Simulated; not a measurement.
Structure search: one Mg4Ge3N candidate

Method: DFT PBE, scalar-relativistic, plane waves, PAW. Cutoff 420 eV, Gaussian smearing, Γ-centred meshes. Cell and atoms relax first on a coarse mesh, the cell is then made exact in the group found at 0.06 to 0.08 Å, and last on a converged mesh; the steps can't lower the symmetry of their start. No spin polarisation.

The guess for Mg4Ge3N was proposed by analogy with related compounds (P-3m1, No. 164). Its size is a guess.

```cif
data_structure
_symmetry_space_group_name_H-M 'P-3m1'
_symmetry_Int_Tables_number 164
_cell_length_a 3.7000
_cell_length_b 3.7000
_cell_length_c 10.9500
_cell_angle_alpha 90.000
_cell_angle_beta 90.000
_cell_angle_gamma 120.000
_cell_volume 129.82
loop_
_atom_site_label
_atom_site_type_symbol
_atom_site_symmetry_multiplicity
_atom_site_Wyckoff_symbol
_atom_site_fract_x
_atom_site_fract_y
_atom_site_fract_z
_atom_site_occupancy
Mg1 Mg 2 d 0.66667 0.33333 0.90000 1
Mg2 Mg 2 d 0.66667 0.33333 0.63000 1
Ge1 Ge 1 b 0.00000 0.00000 0.50000 1
Ge2 Ge 2 d 0.66667 0.33333 0.23500 1
N1 N 1 a 0.00000 0.00000 0.00000 1
```

Energies over the elements count from the elements' standard structures at the same level (N₂ as a molecule), with no fitted energy shifts.

Problem. What does it relax into?

Solution. The symmetry stays P-3m1 (No. 164). The volume per atom grows by 7.7 %, from 16.2 to 17.5 Å³. The shortest distance goes from 2.40 Å (Mg–N) to 2.12 Å (Mg–N). The ratio c/a of the conventional cell changes by a factor of 1.67. Conventional cell: a = 3.199 Å, c = 15.786 Å. Mg on its first site has 3 N at 2.12 Å, 3 Mg at 2.78 Å and 3 Ge at 3.07 Å; around Mg on its second site lie 6 Ge at 2.85–2.90 Å and 6 Mg at 3.20 Å; around Ge on a site of symmetry -3m lie 6 Mg at 2.90 Å and 6 Ge at 3.20 Å; Ge on a site of symmetry 3m has 3 Mg at 2.85 Å, 3 Mg at 3.07 Å and 6 Ge at 3.20 Å; N is surrounded by 6 Mg at 2.12 Å.

```
Mg Ge N
1.0
     3.19870    0.00000    0.00000
    -1.59935    2.77016    0.00000
     0.00000    0.00000   15.78562
Mg Ge N
4 3 1
Direct
  0.66667 0.33333 0.93417
  0.33333 0.66667 0.06583
  0.66667 0.33333 0.64145
  0.33333 0.66667 0.35855
  0.00000 0.00000 0.50000
  0.66667 0.33333 0.22083
  0.33333 0.66667 0.77917
  0.00000 0.00000 0.00000
```

Problem. Give its energy and gap.

Solution. The energy over the elements is −0.26 eV/atom and the gap on the 12×12×2 mesh of the 8-atom cell is 0 eV (a metal).

It lies below the elements, which doesn't yet make it stable against other compounds or structures.

The last run used Gaussian smearing of 0.10 eV. Symmetry constrained the relaxation, so the result can be a saddle point.

Timing: two of the runs behind this (PBE cell relaxation; inputs of 8 atoms) took 70 s of wall time each, on one thread of Intel Xeon Platinum 8488C (Sapphire Rapids). Launch command: `dft run input.yaml --threads 1 --pin off --max-ram 2560MiB --backend cpu --events-out ev --progress --plain --runs-dir out`. The hosts were shared with other jobs. The program was a development build.
